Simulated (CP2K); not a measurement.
The system is RuN.

```xyz
2
Lattice="3.1888 0.0000 0.0000 1.5944 2.7616 0.0000 1.5944 0.9205 2.6037" Properties=species:S:1:pos:R:3 pbc="T T T"
Ru    3.1888    1.8411    1.3018
N     0.0000    0.0000    0.0000
```

The cell comes from a database or a generator and needn't be the stable form of this composition.

Base run:

```yaml
Program: CP2K 2026.2
Functional: M06-L
Potentials_or_basis: POTENTIAL_UZH Ru GTH-PBE-q16, N GTH-PBE-q5; TZVP-MOLOPT-PBE-GTH basis
Density_cutoff: 9184 eV
k_mesh: 10 × 10 × 10
Occupations: fermi-dirac, width 0.05 eV
Spin: no spin polarisation
```

Its results: band gap on the k mesh none (metal or under the smearing width); pressure -25.6 GPa.

Problem. The run is repeated on the same cell with these changes: functional from M06-L to LDA. What comes out?

Solution. Band gap on the k mesh none (metal or under the smearing width); pressure -41.0 GPa.

Caveats: the potentials were made for another functional, which shifts forces and pressure; the basis of atomic orbitals isn't converged, which shifts pressures, moduli and gaps; the pressure on the cell as given is tens of GPa (some runs).

Wall-clock times with 2 atoms in the input: LDA band structure, 64 s; M06-L band structure, 3.3 min. They ran on one thread of Arm Neoverse V2. Launch command: `OMP_NUM_THREADS=1 cp2k.psmp -i run_bands.inp -o run_bands.out`. Each time covers all that its run computed. The hosts were shared with other jobs, which can slow a run.
